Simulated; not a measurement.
Where the states of BeS lie

```cif
data_structure
_symmetry_space_group_name_H-M 'P6_3mc'
_symmetry_Int_Tables_number 186
_cell_length_a 3.4390
_cell_length_b 3.4390
_cell_length_c 5.6671
_cell_angle_alpha 90.000
_cell_angle_beta 90.000
_cell_angle_gamma 120.000
_cell_volume 58.04
loop_
_atom_site_label
_atom_site_type_symbol
_atom_site_symmetry_multiplicity
_atom_site_Wyckoff_symbol
_atom_site_fract_x
_atom_site_fract_y
_atom_site_fract_z
_atom_site_occupancy
Be1 Be 2 b 0.33333 0.66667 0.00093 1
S1 S 2 b 0.33333 0.66667 0.37507 1
```

The runs use the primitive cell with vectors (3.439, 0.000, 0.000), (-1.720, 2.978, 0.000), (0.000, 0.000, 5.667) Å, to which the k mesh refers.

The structure comes from a relaxation in the same program, started in the wurtzite type, and has space group P6_3mc. Whether it is a known phase or the ground state wasn't checked.

These are results of DFT, PBE, all-electron LAPW, scalar-relativistic, not measurements.

Settings: a Γ-centred 13×13×7 k mesh, Fermi–Dirac smearing of 0.08 eV, basis error target 1 meV/atom, no spin polarisation.

States per eV and cell, averaged over 0.4 eV, from -5.7 to 0.1 eV, with energies (bin centres) from the valence-band top; empty bins are left out. The partial columns, the largest 3 alone, are projections on Löwdin-orthogonalised atomic shells (those that the program's projection atoms carry: the occupied ones and, for some elements, an empty d or f shell; other empty shells have no column), summed over atoms of an element. Weights on diffuse s and p shells depend on that basis and aren't pure angular character.

| E (eV) | total | S 3p | Be 2s | S 3s |
| --- | --- | --- | --- | --- |
| -5.6 | 0.22 | 0.18 | 0.03 | 0.00 |
| -5.2 | 1.81 | 1.47 | 0.28 | 0.02 |
| -4.8 | 3.22 | 2.60 | 0.48 | 0.08 |
| -4.4 | 2.07 | 1.64 | 0.27 | 0.10 |
| -4.0 | 1.52 | 1.24 | 0.15 | 0.08 |
| -3.6 | 1.88 | 1.61 | 0.14 | 0.05 |
| -3.2 | 2.12 | 1.85 | 0.12 | 0.05 |
| -2.8 | 2.35 | 2.09 | 0.09 | 0.05 |
| -2.4 | 2.77 | 2.50 | 0.07 | 0.03 |
| -2.0 | 3.39 | 3.07 | 0.06 | 0.03 |
| -1.6 | 3.89 | 3.56 | 0.03 | 0.02 |
| -1.2 | 2.55 | 2.34 | 0.01 | 0.01 |
| -0.8 | 1.41 | 1.31 | 0.00 | 0.00 |
| -0.4 | 0.71 | 0.67 | 0.00 | 0.00 |
| 0.0 | 0.09 | 0.09 | 0.00 | 0.00 |

Question: Which of the resolved shells contributes most in the top eV of the valence band?

Answer: S 3p, with 93 % of all states there; S 3s follows with 0 %.

The run behind this (4 atoms in its input) took 27 s on one thread (processor not recorded). The program was a development build.
